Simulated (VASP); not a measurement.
# Settings for CaSe: Born charge from the Berry-phase polarisation

CaSe, Fm-3m (no. 225), 2 atoms in the cell. R2SCAN, Born charge from Berry-phase polarisation; PAW potentials Se, Ca_sv (PBE set). VASP 6.6.1.

Wanted: Born charge by displacement within 0.02 e.

Geometry: relaxed with this functional; Atom moved (from 0): 1.

The series start from k mesh: 6x6x6; Displacement (Å): 0.02; Plane-wave cutoff (eV): 340; SCF threshold (eV): 1e-7; Precision mode: Accurate. Each series keeps the choices made before it, and each single choice may use up half of a tolerance. Times cover all steps of a run.

## k mesh

| k mesh | Born charge by displacement (e) |
|---|---|
| 4x4x4 | 2.350 |
| 6x6x6 | 2.330 |
| 8x8x8 | 2.326 |
| 10x10x10 | 2.325 |
| 12x12x12 (reference) | 2.324 |

Chosen: 6x6x6, the loosest value from which every tighter one stays within half of the tolerance.

## Displacement (Å)

| Displacement (Å) | Born charge by displacement (e) |
|---|---|
| 0.02 | 2.330 |
| 0.005 | 2.330 |
| 0.05 | 2.333 |
| 0.1 | 2.331 |

Chosen: 0.02.

## Plane-wave cutoff (eV)

| Plane-wave cutoff (eV) | Born charge by displacement (e) |
|---|---|
| 210 | 2.311 |
| 260 | 2.343 |
| 300 | 2.344 |
| 340 | 2.330 |
| 420 (reference) | 2.331 |

Chosen: 340.

## SCF threshold (eV)

| SCF threshold (eV) | Born charge by displacement (e) |
|---|---|
| 1e-6 | 2.330 |
| 1e-7 | 2.330 |
| 1e-8 (reference) | 2.330 |

Chosen: 1e-6.

## Precision mode

| Precision mode | Born charge by displacement (e) | Time (s) |
|---|---|---|
| Accurate | 2.330 | 47 |
| Normal | 2.320 | 23 |
| Single | 2.324 | 39 |

Chosen: Accurate.

## All choices together

| Input | Born charge by displacement (e) |
|---|---|
| program defaults, k mesh 4x4x4 (naive) | no result |
| chosen settings | 2.330 |
| reference settings throughout | 2.325 |

The tolerance is met.

## The input

INCAR:
```
PREC = Accurate ; ENCUT = 340
EDIFF = 1E-6 ; ISMEAR = 0
SIGMA = 0.02 ; LREAL = F
LASPH = T ; ALGO = Normal
NELM = 120 ; LWAVE = F
LCHARG = F ; METAGGA = R2SCAN
LMIXTAU = T ; LCALCPOL = T
DIPOL = 0.127 0.213 0.319 ; KPAR = 1
```

KPOINTS:
```
Automatic mesh
0
Gamma
  6 6 6
  0 0 0
```

POSCAR.step1:
```
CaSe
 1.0000000000000000
     0.0000000000000000    2.9716676077936248    2.9716676077936248
     2.9716676077936248    0.0000000000000000    2.9716676077936248
     2.9716676077936248    2.9716676077936248    0.0000000000000000
 Se  Ca
   1   1
Direct
  0.5000000000000000  0.5000000000000000  0.5000000000000000
 -0.0033651139090299 -0.0033651139090299  0.0033651139090299
```

POSCAR.step2:
```
CaSe
 1.0000000000000000
     0.0000000000000000    2.9716676077936248    2.9716676077936248
     2.9716676077936248    0.0000000000000000    2.9716676077936248
     2.9716676077936248    2.9716676077936248    0.0000000000000000
 Se  Ca
   1   1
Direct
  0.5000000000000000  0.5000000000000000  0.5000000000000000
  0.0033651139090299  0.0033651139090299 -0.0033651139090299
```

Commands (each step's output is kept before the next begins):
```
cat potpaw_PBE.64/Se/POTCAR potpaw_PBE.64/Ca_sv/POTCAR > POTCAR
cp POSCAR.step1 POSCAR
mpirun -np 2 vasp_std > vasp.out
rm WAVECAR CHG
cp POSCAR.step2 POSCAR
mpirun -np 2 vasp_std > vasp.out
```

Limits: the cell was relaxed beforehand at a higher cutoff and on a dense mesh; whether these settings would do for relaxing it wasn't tried.

The chosen input took VASP 6.6.1 47 s on 2 cores (Intel Xeon 6975P-C (Granite Rapids)), a shared host.

## An input that fails: wide smearing, so the filled bands are not separate

VASP's message: The calculation of the macroscopic polarization by means of the Berry-phase expressions (LCALCPOL=.TRUE.) requires your system to be insulating. This does not seem to be the case. VASP will skip this part of your ….

Changes against the starting input:
```
(all steps)
- ISMEAR = 0
- SIGMA = 0.02
+ ISMEAR = -1
+ SIGMA = 1.0
```
